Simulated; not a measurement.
K2Se built on the antifluorite prototype, relaxed with r2SCAN, was run under altered settings. All numbers are computed, without spin polarisation but where a row says otherwise.

```xyz
3
Lattice="0.0000 3.8405 3.8405 3.8405 0.0000 3.8405 3.8405 3.8405 0.0000" Properties=species:S:1:pos:R:3 pbc="T T T"
Se    0.0000    0.0000    0.0000
K     1.9202    1.9202    1.9202
K     5.7607    5.7607    5.7607
```

The base run's other keys:
```yaml
kpoints:
  mp_grid: { grid: [4, 4, 4] }
hamiltonian:
  xc: hse06
scf:
  occupations: { method: fixed }
  n_extra_bands: 4
```

It takes 14 iterations with 2229 plane waves at 420 eV and 8 k points, and leaves a mean stress of +0.15 GPa. The gap over this mesh is 3.008 eV.

Outcomes, with energy and stress as changes against the base:
```
                                    setting    outcome  ΔF (meV/atom)  Δ mean stress (GPa)  gap on the mesh (eV)  iterations
      PBE hybrid, exx coeff 0.3, unscreened  converged              –                 -0.1                 4.006          13
PBE hybrid, exx coeff 0.3, omega 0.2078 1/Å  converged              –                 -0.1                 3.187          14
  PBE hybrid, exx coeff 0.35, omega 0.1 1/Å  converged              –                 -0.1                 3.813          15
```
A dash marks a value that wasn't obtained or can't be compared. Stress is positive in compression.

- PBE hybrid, exx coeff 0.3, unscreened. That is 30 % exact exchange, at all ranges, against HSE06's 25 % screened at 0.208 1/Å. The mean stress moves by -0.1 GPa and the gap on the mesh by +0.998 eV (to 4.006). Totals of different functionals aren't comparable.
- PBE hybrid, exx coeff 0.3, omega 0.2078 1/Å. That is 30 % exact exchange, screened with ω = 0.2078 1/Å, against HSE06's 25 % screened at 0.208 1/Å. The mean stress moves by -0.1 GPa and the gap on the mesh by +0.179 eV (to 3.187). Totals of different functionals aren't comparable.
- PBE hybrid, exx coeff 0.35, omega 0.1 1/Å. That is 35 % exact exchange, screened with ω = 0.1 1/Å, against HSE06's 25 % screened at 0.208 1/Å. The mean stress moves by -0.1 GPa and the gap on the mesh by +0.805 eV (to 3.813). Totals of different functionals aren't comparable. The program warns that on this mesh the truncation of the exchange isn't bounded, so part of the change can be an error of the mesh.

The runs are scalar-relativistic, without spin-orbit coupling.

The stress of a hybrid is loosely converged in these runs.

The meshes of the hybrids are coarse, so their gaps aren't converged to the digits shown.

Timing: 4 timed runs behind this (inputs of 3 atoms) took 69 to 82 s of wall time each, on 4 threads (processor not recorded). Of these: HSE06 single point, 72 s. Launch command: `dft run input.yaml --threads 4 --pin off --max-ram 3686MiB --backend cpu --events-out ev --progress --plain --runs-dir out`. The program was a development build.
